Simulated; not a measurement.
**Migration barriers of anion vacancies in spinel crystals**

Calculated with an electronic-structure code (density functional theory, PAW, plane waves); no spin–orbit coupling unless a column names it. Nudged elastic band with a climbing image, PBEsol, fixed supercells of 55 atoms, the single k point (¼, ¼, ¼) without its symmetry partners, no charge corrections. The last column is HSE06 on the PBEsol first end and highest image.

```tsv
crystal	atom that jumps	cell charge	moment (μB)	jump of the moving atom (Å)	barrier forward (eV)	barrier back (eV)	HSE06 forward (eV)
CdIn2S4	S	0	0 (no spin)	3.17	?	?	–
CdIn2S4	S	+2	0 (no spin)	3.74	0.94	0.94	0.93
MgGa2O4	O	0	0 (no spin)	2.95	2.24	2.24	–
MgGa2O4	O	+2	0 (no spin)	2.88	0.75	0.75	0.89
MgIn2S4	S	+2	0 (no spin)	3.77	0.80	0.80	0.82
ZnAl2O4	O	0	0 (no spin)	2.91	3.60	3.60	–
ZnAl2O4	O	+2	0 (no spin)	2.32	1.74	1.74	1.70
ZnGa2O4	O	0	0 (no spin)	2.97	2.31	2.31	–
```

Problem. Estimate the barrier for the jump of S in CdIn2S4 (anion vacancy, charge 0).

Solution. The run gave 2.33 eV forward and 2.33 eV back.

Problem. With an assumed attempt frequency of 10¹³ per second, and taking the larger of each row's two barriers, how often does the easiest jump occur at 300 K and at 1000 K?

Solution. O in MgGa2O4 (q = +2), 0.75 eV: 10¹³·exp(−0.75/0.02585) ≈ 3e+00 and 10¹³·exp(−0.75/0.08617) ≈ 2e+09 per second.

Each band follows one chosen jump, which needn't be the easiest path. The one k point singles out an axis, so ends can be distorted along it. These are migration barriers alone; diffusion also needs the defect to form.

In all three spinels computed in both charge states, the anion jumps far more easily into the doubly positive vacancy than into the neutral one; in MgGa2O4 the barrier falls from 2.24 to 0.75 eV. The neutral vacancy holds two electrons, normally stabilised by the surrounding cations. At the saddle the moving anion splits this space and probably pushes their level up, a cost absent when the state is empty. The jump lengths also differ between charge states, most clearly in ZnAl2O4, so the drop isn't purely electronic.

Among the neutral oxides, replacing Ga by Al in the zinc spinel raises the barrier strongly, whereas exchanging Mg for Zn in the gallate hardly matters. This suggests that the trivalent cation dominates, in keeping with the stronger Al–O bond. Jump length alone doesn't order the barriers: the shortest jump has the highest barrier among the doubly positive vacancies.

The choice of MgGa2O4 as the easiest case is not robust, since HSE06 places MgIn2S4 lower, at 0.82 against 0.89 eV.

Time and hardware: 8 timed runs behind this (PBEsol path search; inputs of 55 atoms) took 17 to 44 s of wall time each (median 28 s), on one NVIDIA GB200 or GB300 GPU, with 8 threads of Arm Neoverse V2. Launch command of the longest: `dft run in.yaml --threads 8 --pin off --max-ram 118750MiB --runs-dir r --events-out ev --progress --plain --backend cuda --devices 0, --max-vram 170GiB`. The hosts were shared with other jobs. The program was a development build.
